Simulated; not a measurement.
**ZrN (P6_3/mmc, relaxed from a wurtzite start): a single-point run**

Wanted: a converged single-point run for ZrN (P6_3/mmc, relaxed from a wurtzite start), and a check of what comes out. The structure is shown as the input types it.

Method: DFT PBE, scalar-relativistic, plane waves, PAW.

1 further run of the same task is left out (set aside as unsound or not needed). Runs told in other sessions of the task aren't counted.

**1. The starting structure**

The structure is hexagonal, space group P6_3/mmc (No. 194). The conventional cell has a = 3.778 Å, b = 3.778 Å, c = 4.597 Å, α = 90.00°, β = 90.00°, γ = 120.00°. Around Zr (site symmetry -6m2) lie 5 N at 2.18 to 2.30 Å. Around N (site symmetry -6m2) lie 5 Zr at 2.18 to 2.30 Å.

As a file:

```cif
data_structure
_symmetry_space_group_name_H-M 'P 1'
_symmetry_Int_Tables_number 1
_cell_length_a 3.7781
_cell_length_b 3.7781
_cell_length_c 4.5974
_cell_angle_alpha 90.000
_cell_angle_beta 90.000
_cell_angle_gamma 120.000
_cell_volume 56.83
loop_
_atom_site_label
_atom_site_type_symbol
_atom_site_fract_x
_atom_site_fract_y
_atom_site_fract_z
_atom_site_occupancy
Zr1 Zr 0.66667 0.33333 0.06260 1
Zr2 Zr 0.33333 0.66667 0.56260 1
N1 N 0.66667 0.33333 0.56260 1
N2 N 0.33333 0.66667 0.06260 1
```

**2. The calculation**

File input.yaml:

```yaml
crystal:
  lattice:
    - [3.778071360175, 0.0, 0.0]
    - [-1.889035680087, 3.271905775222, 0.0]
    - [0.0, 0.0, 4.5973608729]
  atoms:
    - { symbol: Zr, position: [0.6666666666667, 0.3333333333333, 0.0626] }
    - { symbol: Zr, position: [0.3333333333333, 0.6666666666667, 0.5626] }
    - { symbol: "N", position: [0.6666666666667, 0.3333333333333, 0.5626] }
    - { symbol: "N", position: [0.3333333333333, 0.6666666666667, 0.0626] }
basis:
  ecutwfc: 420
  ecutrho_ratio: 4
kpoints:
  mp_grid: { grid: [12, 12, 6] }
hamiltonian:
  xc: pbe
scf:
  occupations: { method: gaussian, width: 0.05 }
  mixing: { algorithm: anderson, beta: 0.005, ndim: 1 }
  max_iter: 80
output:
  forces: true
  stress: true
```

Started as:

```console
$ dft run input.yaml --threads 2 --pin off --max-ram 2662MiB --backend cpu --events-out ev --progress --plain --runs-dir out
```

**Question.** How will this run end, and is anything wrong with its input?

The program finished normally. Convergence says nothing about whether the input makes sense.

Look at the input: scf.mixing.algorithm is anderson; scf.mixing.beta is 0.005; scf.mixing.ndim is 1. The risk: mixing too weak. The residual crept for many cycles and then fell at once, which so weak a step can't do by itself: the program changed its mixing. Several mixing settings were changed at once, so this run can't tell how much each is to blame.

The test: delete scf.mixing.algorithm, scf.mixing.beta and scf.mixing.ndim (the default then holds).

Cost: of two timed runs behind this (inputs of 4 atoms), the shorter took 13 s of wall time and the longer 28 s, on 2 threads of Arm Neoverse V2. For example: PBE single point, 28 s. The hosts were shared, so the times are rough. The program was a development build.
